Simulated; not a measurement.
Method: DFT PBE, scalar-relativistic, plane waves, PAW. All cells share a 420 eV cutoff and Γ-centred k meshes spaced about 0.3 Å⁻¹ or finer (0.25 for metals, 2π included). No spin polarisation.

Relaxed structures of InGa₃O₃, with energies over the first row. Coordination counts O atoms around Ga and In (those within 1.25 times the shortest such distance or 1.15 times the sum of covalent radii; a plus sign parts nearer from farther groups; the shortest distance is added where it is long for a bond; a slash parts the counts of unlike sites).

```
#  form                               sites  V (Å³/atom)                            coordination  ΔE (meV/atom)
1  P3m1  In 1b; Ga 1b, 1a, 1c; O 1a, 1b, 1a         16.8  In 3 from 3.6 Å, Ga 1 from 3.9 Å/4/3+3              0
2    Cm          In 2a; Ga 2a, 4b; O 4b, 2a         17.2                   In 3 from 3.0 Å, Ga 3            118
```

A further structure, relaxed alike:

```yaml
crystal:
  lattice:
    - [3.85744, 2.22709, 2.26885]
    - [-3.85744, 2.22709, 2.26885]
    - [0.00000, -4.45419, 2.26885]
  atoms:
    - { symbol: In, position: [0.82530, 0.82530, 0.82530] }
    - { symbol: Ga, position: [0.50550, 0.50550, 0.04972] }
    - { symbol: Ga, position: [0.04972, 0.50550, 0.50550] }
    - { symbol: Ga, position: [0.50550, 0.04972, 0.50550] }
    - { symbol: O, position: [0.26507, 0.26507, 0.67284] }
    - { symbol: O, position: [0.67284, 0.26507, 0.26507] }
    - { symbol: O, position: [0.26507, 0.67284, 0.26507] }
```

Question: Where does it fall in the ranking, and at what energy?

Answer: It falls between rows 1 and 2, 94 meV/atom above row 1, with space group R3m (No. 160) and 16.7 Å³/atom. Counting O atoms around Ga and In, this cell has In 3+3 from 3.1 Å, Ga 3 and row 1 has In 3 from 3.6 Å, Ga 1 from 3.9 Å/4/3+3. In is surrounded by 3 Ga at 2.60 Å; Ga is surrounded by 3 O at 1.96–2.04 Å and 1 In at 2.60 Å; O is surrounded by 3 Ga at 1.96–2.04 Å.

No dispersion correction is applied, so the spacing and binding between layers, chains or molecules are poorly described (P3m1), and this can change margins and order among such cells. Trial moments fell under 0.15 μB along the way in P3m1; another start might hold them. Cells relaxed within their symmetry can be saddle points.

Wall time of the runs, where recorded: PBE single point (2 runs, 7 atoms), 56 to 71 s each on one thread; PBE cell relaxation (3 runs, 7 atoms), 2.5 to 7.7 min each on one thread; PBE phonon run, 15 min on 3 threads. They ran on Intel Xeon at 2.5 GHz (Skylake/Cascade Lake). Launch command of the longest: `dft run input.yaml --threads 3 --pin off --max-ram 7680MiB --backend cpu --events-out ev --progress --plain --runs-dir out`. Each time covers all that its run computed. The hosts were shared, and the program was a development build.
